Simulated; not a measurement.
ReSe2:

```
CELL_PARAMETERS angstrom
-1.86038 3.22227 6.00236
3.72076 0.00000 6.00236
1.86038 3.22227 0.00000
ATOMIC_POSITIONS crystal
Re 0.00000 0.00000 0.00000
Re 0.50000 0.50000 0.50000
Se 0.29267 0.95933 0.37400
Se 0.79267 0.45933 0.87400
Se 0.20733 0.54067 0.12600
Se 0.70733 0.04067 0.62600
```

The cell comes from a database or a generator and needn't be the stable form of this composition.

The cell isn't the ideal one: another cell of the same crystal, with 6 atoms.

Base run:

- Program: an electronic-structure code
- Functional: PBEsol
- Potentials or basis: built-in PAW
- Cutoff: 420 eV
- Density cutoff: 1680 eV
- k mesh: 5 × 5 × 5
- Occupations: gaussian, width 0.05 eV
- Spin: collinear spin, antiferromagnetic start
- Starting moments: [1.0, -1.0, 0.0, 0.0, 0.0, 0.0] μB
- Hubbard terms: Re d U = 2 eV

Its results: band gap on the k mesh 0.04 eV; pressure -7.3 GPa; net moment 0.00 μB per cell; site moments Re +2.00, -2.00; Se +0.01, -0.01 μB; largest force 0.837 eV/Å.

The run is repeated on the same cell with these changes: hubbard terms from Re d U = 2 eV to none; hubbard projectors from ortho-atomic (the default) to none. What comes out?

Band gap on the k mesh none (metal or under the smearing width); pressure -11.8 GPa; net moment 0.00 μB per cell; site moments Re +1.32, -1.32; Se +0.01, -0.01 μB; largest force 1.024 eV/Å.

Caveats: the PAW data sets come from PBE, with cores solved anew for the run's functional, which leaves a small shift of forces and pressure; the magnetic or orbital state may not be the lowest (some runs); odd divisions of the mesh miss points on the zone boundary, where band edges often lie, so the gap on the mesh can be too wide (some runs); spin-orbit coupling is left out, which moves the levels of the heavy elements (some runs); forces of over 1 eV/Å show positions far from the minimum, so gaps and moduli don't describe the material at rest (some runs).

A k mesh can miss the band edges.

Not every run made on this cell is shown here.

Wall time of the runs with 6 atoms in the input: PBEsol+U single point, 38 s; PBEsol single point, 38 s. They ran on 2 threads of Intel Xeon at 2.7 GHz. Launch command: `dft run input.yaml --threads 2 --pin off --max-ram 5632MiB --backend cpu --events-out ev --progress --plain --runs-dir out`. Each time covers all that its run computed. The hosts were shared, and the program was a development build.
